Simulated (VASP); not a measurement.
# H2O on the (1 1 1) face of CdTe

Does H2O stick to the (1 1 1) face of CdTe, and does it stay whole? The molecule starts over a bridge site, upright. The start is a cell from a database of measured crystal structures.

Calculated with VASP 6.6.1; PBE with D3(BJ); plane waves and PAW (Te, Cd), in the first sound run; inputs show where later runs differ.

The database entry behind the starting cell differs from later determinations by our own check (an axis about 1.1 % short against later determinations), so it need not match the best structure at ambient conditions.

## Step 1: The starting structure

The cell holds 16 atoms: 8 Te and 8 Cd. Its edges and angles: a = 9.065 Å, b = 9.065 Å, c = 24.192 Å, α = 90.0°, β = 90.0°, γ = 120.0°. It derives from CdTe. the (1 1 1) slab of CdTe, cut from the database cell. Vacuum lies along c.

Structure file:

```xyz
16
Lattice="9.0651 0.0000 0.0000 -4.5326 7.8506 0.0000 0.0000 0.0000 24.1921" Properties=species:S:1:pos:R:3
Te    4.5326    0.0000    8.1400
Te    2.2663    3.9253    8.1400
Te    0.0000    0.0000    8.1400
Te   -2.2663    3.9253    8.1400
Te    2.2663    6.5422   11.8408
Te    4.5326    2.6169   11.8408
Te   -2.2663    6.5422   11.8408
Te    0.0000    2.6169   11.8408
Cd   -2.2663    6.5422    9.0652
Cd    0.0000    2.6169    9.0652
Cd    2.2663    6.5422    9.0652
Cd    4.5326    2.6169    9.0652
Cd    0.0000    5.2337   12.7660
Cd    2.2663    1.3084   12.7660
Cd    4.5326    5.2337   12.7660
Cd    6.7988    1.3084   12.7660
```

## Step 2: Relaxing the slab

The free atoms relax, while those held by selective dynamics keep their cut positions.

INCAR

```
SYSTEM = CdTe
PREC = Normal
ENCUT = 400
EDIFF = 1E-05
NELM = 120
ISMEAR = 0
SIGMA = 0.05
LREAL = Auto
ALGO = Fast
GGA = PE
IVDW = 12
NBANDS = 89
LORBIT = 11
LWAVE = .FALSE.
LCHARG = .FALSE.
NCORE = 4
IBRION = 2
NSW = 40
ISIF = 2
EDIFFG = -0.03
POTIM = 0.4
MAXMIX = 40
IDIPOL = 3
LDIPOL = .TRUE.
DIPOL = 0.5 0.5 0.432
```

POSCAR

```
CdTe
1.0
    9.0651089348      0.0000000000      0.0000000000
   -4.5325544674      7.8506146256      0.0000000000
    0.0000000000      0.0000000000     24.1921190319
Te Cd
8 8
Selective dynamics
Direct
    0.5000000000      0.0000000000      0.3364732100  F F F
    0.5000000000      0.5000000000      0.3364732100  F F F
    0.0000000000      0.0000000000      0.3364732100  F F F
    0.0000000000      0.5000000000      0.3364732100  F F F
    0.6666666700      0.8333333300      0.4894492800  T T T
    0.6666666700      0.3333333300      0.4894492800  T T T
    0.1666666700      0.8333333300      0.4894492800  T T T
    0.1666666700      0.3333333300      0.4894492800  T T T
    0.1666666700      0.8333333300      0.3747172300  F F F
    0.1666666700      0.3333333300      0.3747172300  F F F
    0.6666666700      0.8333333300      0.3747172300  F F F
    0.6666666700      0.3333333300      0.3747172300  F F F
    0.3333333300      0.6666666700      0.5276933000  T T T
    0.3333333300      0.1666666700      0.5276933000  T T T
    0.8333333300      0.6666666700      0.5276933000  T T T
    0.8333333300      0.1666666700      0.5276933000  T T T
```

KPOINTS

```
Automatic mesh
0
Gamma
2 2 1
0 0 0
```

The projector-augmented-wave data sets are Te and Cd (PBE family, release 64).

Launch:

```sh
$ mpirun -np 4 vasp_std
```

Output:

```text
[banner, memory and clock lines left out]
running    4 mpi-ranks, on    1 nodes
 distrk:  each k-point on    4 cores,    1 groups
 distr:  one band on    4 cores,    1 groups

 POSCAR found type information on POSCAR TeCd
 POSCAR found :  2 types and      16 ions
 LDA part: xc-table for (Slater+PW92), standard interpolation
 POSCAR, INCAR and KPOINTS ok, starting setup
 FFT: planning ... GRIDC
 FFT: planning ... GRID_SOFT
 FFT: planning ... GRID
 WAVECAR not read
 entering main loop
       N       E                     dE             d eps       ncg     rms          rms(c)
DAV:   1     0.108366757772E+04    0.10837E+04   -0.43616E+04   356   0.979E+02
DAV:   2     0.730829672107E+02   -0.10106E+04   -0.96564E+03   464   0.250E+02
DAV:   3    -0.344045646403E+02   -0.10749E+03   -0.10665E+03   408   0.901E+01
DAV:   4    -0.376065460839E+02   -0.32020E+01   -0.31976E+01   408   0.156E+01
DAV:   5    -0.376923019804E+02   -0.85756E-01   -0.85742E-01   440   0.255E+00    0.162E+01
RMM:   6    -0.336345679205E+02    0.40577E+01   -0.73774E+00   356   0.705E+00    0.133E+01
RMM:   7    -0.335795100283E+02    0.55058E-01   -0.15031E+00   356   0.277E+00    0.528E+00
RMM:   8    -0.335729447877E+02    0.65652E-02   -0.23013E-01   356   0.116E+00    0.157E+00
RMM:   9    -0.335355627695E+02    0.37382E-01   -0.59071E-02   369   0.569E-01    0.481E-01
RMM:  10    -0.335349766997E+02    0.58607E-03   -0.87539E-03   360   0.249E-01    0.301E-01
RMM:  11    -0.335352848683E+02   -0.30817E-03   -0.40746E-03   361   0.150E-01    0.117E-01
RMM:  12    -0.335355339500E+02   -0.24908E-03   -0.11237E-03   367   0.944E-02    0.460E-02
RMM:  13    -0.335357831389E+02   -0.24919E-03   -0.39215E-04   367   0.594E-02    0.346E-02
RMM:  14    -0.335358829133E+02   -0.99774E-04   -0.11083E-04   295   0.250E-02    0.404E-02
RMM:  15    -0.335359361496E+02   -0.53236E-04   -0.15609E-05   223   0.104E-02    0.426E-02
RMM:  16    -0.335360017761E+02   -0.65626E-04   -0.76047E-06   212   0.708E-03    0.272E-02
RMM:  17    -0.335365450494E+02   -0.54327E-03   -0.76659E-05   258   0.150E-02    0.568E-02
RMM:  18    -0.335365356649E+02    0.93845E-05   -0.16450E-06   154   0.348E-03
   1 F= -.37519849E+02 E0= -.37519811E+02  d E =-.375198E+02
 curvature:   0.00 expect dE= 0.000E+00 dE for cont linesearch  0.000E+00
 trial: gam= 0.00000 g(F)=  0.169E+00 g(S)=  0.000E+00 ort = 0.000E+00 (trialstep = 0.100E+01)
 search vector abs. value=  0.169E+00
 bond charge predicted
       N       E                     dE             d eps       ncg     rms          rms(c)
DAV:   1    -0.336765297896E+02   -0.13998E+00   -0.74059E+00   376   0.693E+00    0.926E-01
RMM:   2    -0.336843977019E+02   -0.78679E-02   -0.17250E-01   356   0.968E-01    0.529E-01
RMM:   3    -0.336938469728E+02   -0.94493E-02   -0.23729E-02   356   0.465E-01    0.149E+00
RMM:   4    -0.336879295827E+02    0.59174E-02   -0.80626E-03   356   0.216E-01    0.148E+00
RMM:   5    -0.336879818244E+02   -0.52242E-04   -0.16790E-03   366   0.101E-01    0.155E+00
RMM:   6    -0.336894461728E+02   -0.14643E-02   -0.73606E-04   356   0.708E-02    0.134E+00
RMM:   7    -0.336923054630E+02   -0.28593E-02   -0.62691E-03   422   0.164E-01    0.367E-01
RMM:   8    -0.336923799134E+02   -0.74450E-04   -0.10237E-03   364   0.756E-02    0.509E-01
RMM:   9    -0.336921224578E+02    0.25746E-03   -0.41184E-04   357   0.530E-02    0.327E-01
RMM:  10    -0.336920288107E+02    0.93647E-04   -0.41138E-04   349   0.447E-02    0.138E-01
RMM:  11    -0.336920127571E+02    0.16054E-04   -0.36576E-05   254   0.166E-02    0.128E-01
RMM:  12    -0.336920246110E+02   -0.11854E-04   -0.10338E-05   220   0.770E-03    0.127E-01
RMM:  13    -0.336919996610E+02    0.24950E-04   -0.87871E-06   215   0.759E-03    0.116E-01
RMM:  14    -0.336919925687E+02    0.70924E-05   -0.30877E-05   241   0.111E-02
   2 F= -.37665249E+02 E0= -.37664922E+02  d E =-.145400E+00
[...]
3 F= -.37887288E+02 E0= -.37881467E+02  d E =-.367439E+00
[...]
4 F= -.37909395E+02 E0= -.37902335E+02  d E =-.389546E+00
[...]
5 F= -.37911731E+02 E0= -.37903653E+02  d E =-.391882E+00
[...]
6 F= -.37912008E+02 E0= -.37904059E+02  d E =-.392159E+00
[...]
7 F= -.37914521E+02 E0= -.37906662E+02  d E =-.251328E-02
[...]
8 F= -.37922154E+02 E0= -.37914472E+02  d E =-.101462E-01
 curvature:  -5.73 expect dE=-0.534E-02 dE for cont linesearch -0.530E-02
 ZBRENT: increasing intervall
 opt :  18.9861  next Energy=   -37.932406 (dE=-0.204E-01)
 bond charge predicted
       N       E                     dE             d eps       ncg     rms          rms(c)
DAV:   1    -0.339994031414E+02    0.76365E-02   -0.60934E+01   356   0.182E+01    0.892E-01
RMM:   2    -0.340309107071E+02   -0.31508E-01   -0.33403E-01   356   0.174E+00    0.288E-01
RMM:   3    -0.340353772294E+02   -0.44665E-02   -0.44828E-02   358   0.597E-01    0.108E-01
RMM:   4    -0.340361898306E+02   -0.81260E-03   -0.76695E-03   348   0.239E-01    0.116E-01
RMM:   5    -0.340362775924E+02   -0.87762E-04   -0.13425E-03   327   0.998E-02    0.136E-01
RMM:   6    -0.340362905248E+02   -0.12932E-04   -0.23402E-04   266   0.404E-02    0.148E-01
RMM:   7    -0.340362846800E+02    0.58449E-05   -0.50039E-05   225   0.184E-02
   9 F= -.37933186E+02 E0= -.37925909E+02  d E =-.211782E-01
 curvature: -11.08 expect dE=-0.164E-02 dE for cont linesearch -0.102E-02
 trial: gam=-0.13280 g(F)=  0.148E-03 g(S)=  0.000E+00 ort = 0.354E-03 (trialstep = 0.532E+01)
 search vector abs. value=  0.779E-04
 reached required accuracy - stopping structural energy minimisation
```

Wall time 1.9 min (4 MPI ranks of Intel Xeon 6975P-C (Granite Rapids), shared host); peak memory 1.2 GiB.

Lines that name or quote the potential files are left out of all logs, and their timing lines are given in words.

Parts of OUTCAR (step 2):

```text
ion  position               nearest neighbor table
   1  0.500  0.000  0.336-  12 2.78   9 2.78  11 2.78
   2  0.500  0.500  0.336-  11 2.78  10 2.78  12 2.78
   3  0.000  0.000  0.336-  10 2.78  11 2.78   9 2.78
   4  0.000  0.500  0.336-   9 2.78  12 2.78  10 2.78
   5  0.667  0.833  0.489-  15 2.78  11 2.78  16 2.78  13 2.78
   6  0.667  0.333  0.489-  16 2.78  12 2.78  15 2.78  14 2.78
   7  0.167  0.833  0.489-  13 2.78   9 2.78  14 2.78  15 2.78
   8  0.167  0.333  0.489-  14 2.78  10 2.78  13 2.78  16 2.78
   9  0.167  0.833  0.375-   7 2.78   4 2.78   1 2.78   3 2.78
  10  0.167  0.333  0.375-   8 2.78   3 2.78   2 2.78   4 2.78
  11  0.667  0.833  0.375-   5 2.78   2 2.78   3 2.78   1 2.78
  12  0.667  0.333  0.375-   6 2.78   1 2.78   4 2.78   2 2.78
  13  0.333  0.667  0.528-   7 2.78   8 2.78   5 2.78
  14  0.333  0.167  0.528-   8 2.78   7 2.78   6 2.78
  15  0.833  0.667  0.528-   5 2.78   6 2.78   7 2.78
  16  0.833  0.167  0.528-   6 2.78   5 2.78   8 2.78

  LATTYP: Found a hexagonal cell.
 ALAT       =     9.0651089348
 C/A-ratio  =     2.6687069296

 Subroutine GETGRP returns: Found  6 space group operations
 (whereof  6 operations were pure point group operations)

The static configuration has the point symmetry C_3v.

 Found      2 irreducible k-points:

   k-points           NKPTS =      2   k-points in BZ     NKDIM =      2   number of bands    NBANDS=     89

   dimension x,y,z NGX =    48 NGY =   48 NGZ =  120
   dimension x,y,z NGXF=    96 NGYF=   96 NGZF=  240

   ENCUT  =  400.0 eV  29.40 Ry    5.42 a.u.  14.78 14.78 39.45*2*pi/ulx,y,z

   NELECT =     144.0000    total number of electrons

 k-points in reciprocal lattice and weights: Automatic mesh
   0.00000000  0.00000000  0.00000000       0.250
   0.50000000  0.00000000  0.00000000       0.750

 Edisp (eV)   -3.91511

 dipolmoment           0.000000      0.000000     -1.046325 electrons x Angstroem

 average (electrostatic) potential at core
       1 -95.3230       2 -95.3230       3 -95.3230       4 -95.3230       5 -97.1121
       6 -97.1121       7 -97.1121       8 -97.1121       9 -43.3603      10 -43.3603
      11 -43.3603      12 -43.3603      13 -44.9717      14 -44.9717      15 -44.9717
      16 -44.9717

 E-fermi :  -1.8850

 k-point     1 :       0.0000    0.0000    0.0000
  band No.  band energies     occupation
    ...
     69      -2.8711      2.00000
     70      -2.8711      2.00000
     71      -1.9212      1.69399
     72      -1.9212      1.69398
     73      -1.8671      0.61204
     74      -1.2619      0.00000
     75      -1.2619      0.00000
     76      -1.2619      0.00000
     77      -0.4807      0.00000
     78      -0.2730      0.00000
    ...

 k-point     2 :       0.5000    0.0000    0.0000
  band No.  band energies     occupation
    ...
     68      -2.9538      2.00000
     69      -2.6777      2.00000
     70      -2.6777      2.00000
     71      -2.5029      2.00000
     72      -2.5029      2.00000
     73      -1.1254      0.00000
     74      -1.1254      0.00000
     75      -1.0467      0.00000
     76      -1.0467      0.00000
     77       0.0270      0.00000
    ...

 Edisp (eV)   -3.89690

  Total       8.96026     8.96026    -1.16769    -0.00000     0.00000     0.00000
  in kB       8.33836     8.33836    -1.08665    -0.00000     0.00000     0.00000
  external pressure =        5.20 kB  Pullay stress =        0.00 kB

  energy-cutoff  :      400.00
  volume of cell :     1721.67
      direct lattice vectors                 reciprocal lattice vectors
     9.065108935  0.000000000  0.000000000     0.110313070  0.063689281  0.000000000
    -4.532554467  7.850614626  0.000000000     0.000000000  0.127378562  0.000000000
     0.000000000  0.000000000 24.192119032     0.000000000  0.000000000  0.041335775

 POSITION                                       TOTAL-FORCE (eV/Angst)
 -----------------------------------------------------------------------------------
      4.53255      0.00000      8.14000         0.000000      0.000000      0.173634
      2.26628      3.92531      8.14000         0.000000      0.000000      0.173634
      0.00000      0.00000      8.14000         0.000000      0.000000      0.173634
     -2.26628      3.92531      8.14000         0.000000      0.000000      0.173634
      2.26628      6.54218     12.07870        -0.000000     -0.000000      0.026432
      4.53255      2.61687     12.07870        -0.000000      0.000000      0.026432
     -2.26628      6.54218     12.07870         0.000000      0.000000      0.026432
      0.00000      2.61687     12.07870        -0.000000     -0.000000      0.026432
     -2.26628      6.54218      9.06520         0.000000     -0.000000     -0.216150
      0.00000      2.61687      9.06520         0.000000     -0.000000     -0.216150
      2.26628      6.54218      9.06520         0.000000     -0.000000     -0.216150
      4.53255      2.61687      9.06520         0.000000     -0.000000     -0.216150
     -0.00000      5.23374     12.77099        -0.000000      0.000000      0.016084
      2.26628      1.30844     12.77099         0.000000      0.000000      0.016084
      4.53255      5.23374     12.77099        -0.000000      0.000000      0.016084
      6.79883      1.30844     12.77099         0.000000      0.000000      0.016084
 -----------------------------------------------------------------------------------
    total drift:                               -0.000018      0.000021     -0.202221

  FREE ENERGIE OF THE ION-ELECTRON SYSTEM (eV)
  ---------------------------------------------------
  free  energy   TOTEN  =       -37.9331864089 eV

  energy  without entropy=      -37.9186321225  energy(sigma->0) =      -37.92590927

 reached required accuracy - stopping structural energy minimisation

 vacuum level on the upper side and lower side of the slab         0.839         3.582

 total charge
# of ion       s       p       d       tot
------------------------------------------
    1        1.365   2.018   0.018   3.401
    2        1.365   2.018   0.018   3.401
    3        1.365   2.018   0.018   3.401
    4        1.365   2.018   0.018   3.401
    5        1.366   2.048   0.026   3.440
    6        1.366   2.048   0.026   3.440
    7        1.366   2.048   0.026   3.440
    8        1.366   2.048   0.026   3.440
    9        0.487   0.308   9.520  10.315
   10        0.487   0.308   9.520  10.315
   11        0.487   0.308   9.520  10.315
   12        0.487   0.308   9.520  10.315
   13        0.520   0.300   9.523  10.343
   14        0.520   0.300   9.523  10.343
   15        0.520   0.300   9.523  10.343
   16        0.520   0.300   9.523  10.343
--------------------------------------------------
tot         14.953  18.698  76.348 109.999
```

CONTCAR:

```
CdTe
   1.00000000000000
     9.0651089347999996    0.0000000000000000    0.0000000000000000
    -4.5325544673999998    7.8506146255999996    0.0000000000000000
     0.0000000000000000    0.0000000000000000   24.1921190318999990
  Te              Cd
     8     8
Selective dynamics
Direct
     0.5000000000000000    0.0000000000000000    0.3364732100000012   F   F   F
     0.5000000000000000    0.5000000000000000    0.3364732100000012   F   F   F
     0.0000000000000000    0.0000000000000000    0.3364732100000012   F   F   F
     0.0000000000000000    0.5000000000000000    0.3364732100000012   F   F   F
     0.6666666699999979    0.8333333300000021    0.4992823952022011   T   T   T
     0.6666666699999979    0.3333333300000021    0.4992823952022011   T   T   T
     0.1666666699999979    0.8333333300000021    0.4992823952022011   T   T   T
     0.1666666699999979    0.3333333300000021    0.4992823952022011   T   T   T
     0.1666666699999979    0.8333333300000021    0.3747172300000017   F   F   F
     0.1666666699999979    0.3333333300000021    0.3747172300000017   F   F   F
     0.6666666699999979    0.8333333300000021    0.3747172300000017   F   F   F
     0.6666666699999979    0.3333333300000021    0.3747172300000017   F   F   F
     0.3333333300000021    0.6666666699999979    0.5278987698493018   T   T   T
     0.3333333300000021    0.1666666699999979    0.5278987698493018   T   T   T
     0.8333333300000021    0.6666666699999979    0.5278987698493018   T   T   T
     0.8333333300000021    0.1666666699999979    0.5278987698493018   T   T   T
```

The gap is read on the k-mesh alone, so it is an upper bound where the band edges lie off the mesh. The gap is under twice the smearing width, so the edge states are partly filled and the run can't tell a small gap from a semimetal. The run keeps the 6 symmetry operations of its start, so it cannot find a distortion of lower symmetry.

Step by step:

```csv
step,energy less that of the first step (eV),largest force (eV/Å)
1,0.0000,1.0075
2,-0.1454,0.7636
3,-0.3674,0.2155
4,-0.3895,0.0949
5,-0.3919,0.0964
6,-0.3922,0.0901
7,-0.3947,0.0927
8,-0.4023,0.0748
9,-0.4133,0.0264
```

The atoms that moved most (Å):

```csv
atom,dx,dy,dz,length
Te8,0.000,0.000,0.238,0.238
Te7,0.000,0.000,0.238,0.238
Te6,0.000,0.000,0.238,0.238
Te5,0.000,0.000,0.238,0.238
```

The relaxed structure:

```xyz
16
Lattice="9.0651 0.0000 0.0000 -4.5326 7.8506 0.0000 0.0000 0.0000 24.1921" Properties=species:S:1:pos:R:3
Te    4.5326    0.0000    8.1400
Te    2.2663    3.9253    8.1400
Te    0.0000    0.0000    8.1400
Te   -2.2663    3.9253    8.1400
Te    2.2663    6.5422   12.0787
Te    4.5326    2.6169   12.0787
Te   -2.2663    6.5422   12.0787
Te    0.0000    2.6169   12.0787
Cd   -2.2663    6.5422    9.0652
Cd    0.0000    2.6169    9.0652
Cd    2.2663    6.5422    9.0652
Cd    4.5326    2.6169    9.0652
Cd    0.0000    5.2337   12.7710
Cd    2.2663    1.3084   12.7710
Cd    4.5326    5.2337   12.7710
Cd    6.7988    1.3084   12.7710
```

A gap read on the k-mesh alone can miss the band edges.

Numbers from this step:

```
electronic cycles              : 86
electrons                      : 144
free energy (TOTEN)            : -37.93 eV
energy at zero smearing        : -37.93 eV
Fermi energy                   : -1.885 eV
metallic                       : no
dipole moment                  : 0, 0, -1.046 e·Å
gap on the k-mesh              : 0.05410 eV
least direct gap on the k-mesh : 0.05410 eV
```

The run ended after 9 ionic steps, 0.413 eV below its first step, once the forces on the free atoms met EDIFFG = -0.03.

VASP counts the dipole in electrons times Å, so a positive number points the physical dipole along −c.

(Part 1 of 10 ends here.)

[Lines on the potential files, build, host, timing and source positions are cut from VASP's logs without a mark.]

[Logs are printed without paths, hosts, clocks, repeated set-up lines and the standing remarks that a program may print on its own settings, such as how far it seeks lower states.]

[Hosts, paths, dates, database ids (printed as entryN), source tags and the programs' standing remarks are cut or masked in the printed files.]

[Runs that stopped without an error message from VASP are left out.]

[In band tables of VASP the shares of atoms and orbitals are scaled to a sum of 1 inside the atoms' spheres.]
